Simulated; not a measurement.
Kick test of a cell of P2O5

The cell was found from a structure generator's guess, not taken from experiment.

These are results of DFT PBE, scalar-relativistic, plane waves, PAW, not measurements. Cutoff 420 eV; k points 8×8×8 on the computed 7-atom cell (Γ-centred); Gaussian smearing, width 0.02 eV; no spin polarisation.

The cell below (7 atoms, space group I-42m (No. 121)) is relaxed within its symmetry.

```
P O
1.0
    -2.16368    2.16368    3.86402
     2.16368   -2.16368    3.86402
     2.16368    2.16368   -3.86402
P O
2 5
Direct
  0.29432 0.29432 0.00000
  0.70568 0.70568 0.00000
  0.97298 0.39010 0.00000
  0.02702 0.02702 0.41711
  0.60990 0.60990 0.58289
  0.39010 0.97298 0.00000
  0.50000 0.50000 0.00000
```

For the test it was strained at random (σ = 1.5 % a component), the atoms were moved at random (σ = 0.05 Å), and all was relaxed again on a coarse 4×4×4 mesh (in the run’s order of axes) with 0.10 eV smearing, with no symmetry imposed.

**Question.** What happens?

**Answer.** It doesn't return. The energy falls by 196 meV/atom on that mesh, the volume changes by 40.6 %, and the end has space group C2 (No. 5) at a loose tolerance. Relaxed again on a 6×6×4 mesh with 0.02 eV smearing, the new structure lies 196 meV/atom below the first (mesh in the axes of the run's cell; the cell below is made exact in the group named). Space group C2 (No. 5), monoclinic, a = 8.306 Å, b = 4.481 Å, c = 6.388 Å, β = 119.1°. P is surrounded by 1 O at 1.45 Å and 3 O at 1.60–1.62 Å; O on a site of symmetry 1 is surrounded by 1 P at 1.45 Å; O on a site of symmetry 2 is surrounded by 2 P at 1.61 Å; O on a second site of symmetry 1 is surrounded by 2 P at 1.60–1.62 Å.

```
P O
1.0
     4.15308   -2.24043    0.00000
     4.15308    2.24043    0.00000
    -3.10732    0.00000    5.58121
P O
2 5
Direct
  0.78529 0.80509 0.38550
  0.19491 0.21471 0.61450
  0.84691 0.59066 0.15083
  0.40934 0.15309 0.84917
  0.85178 0.14822 0.50000
  0.38896 0.97745 0.39843
  0.02255 0.61104 0.60157
```

Wall times with 7 atoms in the input, where recorded: PBE single point, 3.3 s; PBE cell relaxation (3 runs), 92 s to 8 min each. They ran on one thread of Arm Neoverse V1. Launch command: `dft run input.yaml --threads 1 --pin off --max-ram 2560MiB --backend cpu --events-out ev --progress --plain --runs-dir out`. This isn't a like-for-like benchmark. The hosts were shared with other jobs. The program was a development build.
